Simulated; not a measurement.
All numbers below come from DFT PBE, scalar-relativistic, plane waves, PAW. Settings: cutoff 420 eV, Γ-centred meshes spaced at most about 0.3 Å⁻¹, and about 0.25 Å⁻¹ or finer for metals (2π included), Gaussian smearing. No spin polarisation.

Each guess is relaxed in cell and atoms at zero pressure, on a coarse mesh first where it starts far from rest and then on a converged one. The steps can't lower the symmetry of the start, but it can rise. Energies are static (0 K, no zero-point motion).

Two unrelaxed guesses for MgSn2N2:

A.

```xyz
5
Lattice="-2.5307 2.5307 3.9281 2.5307 -2.5307 3.9281 2.5307 2.5307 -3.9281" Properties=species:S:1:pos:R:3 pbc="T T T"
Mg    0.0000    0.0000    0.0000
Sn    0.0000    2.5307    0.0000
Sn    2.5307    0.0000    0.0000
N     0.0000    2.5307    1.9640
N     2.5307    0.0000    1.9640
```

B.

```xyz
5
Lattice="4.1963 0.0000 0.0000 -2.0982 3.6341 0.0000 0.0000 0.0000 6.6207" Properties=species:S:1:pos:R:3 pbc="T T T"
Mg    0.0000    0.0000    0.0000
Sn    2.0982    1.2114    4.8951
Sn    0.0000    2.4228    1.7256
N     2.0982    1.2114    2.3601
N     0.0000    2.4228    4.2606
```

Question: Do they relax into the same structure? If not, which is lower?

Answer: No. B ends lower, by 0.75 eV/atom. A: I4/mmm at 20.1 Å³/atom → I4/mmm at 28.3 Å³/atom; B: P-3m1 at 20.2 Å³/atom → P-3m1 at 18.2 Å³/atom. Counting N atoms around Mg and Sn (those within 1.25 times the shortest such distance or 1.15 times the sum of covalent radii; a plus sign parts nearer from farther groups; the shortest distance is added where it is long for a bond), the end of A has Mg 8 from 3.6 Å, Sn 2 and the end of B has Mg 6 from 3.8 Å, Sn 3+1. End of A. Conventional cell: a = 5.912 Å, c = 8.090 Å. Mg is surrounded by 4 Sn at 2.96 Å and 8 N at 3.58 Å; Sn has 2 N at 2.02 Å and 2 Mg at 2.96 Å; N is surrounded by 2 Sn at 2.02 Å and 4 Mg at 3.58 Å. End of B. Conventional cell: a = 3.583 Å, c = 8.173 Å. Mg has 6 Sn at 3.32 Å, 6 Mg at 3.58 Å and 6 N at 3.79 Å; Sn has 3 N at 2.15 Å, 1 N at 2.40 Å and 3 Mg at 3.32 Å; N is surrounded by 3 Sn at 2.15 Å, 1 Sn at 2.40 Å, 3 N at 2.75 Å, 6 N at 3.58 Å and 3 Mg at 3.79 Å.

Cells without such a test can be saddle points. Shaken at random and relaxed again, the end of B falls into a cell with space group P3m1 (No. 156), 148 meV/atom lower, so it is a saddle point or a shallow minimum. Neither end is the lowest form computed: that has space group P-3m1 (No. 164) and lies 0.50 eV/atom below the better end. Even the lowest of the cells shown lies +0.39 eV/atom against the elements. Some candidate types were left out of the draw beforehand, so a known form may be missing.
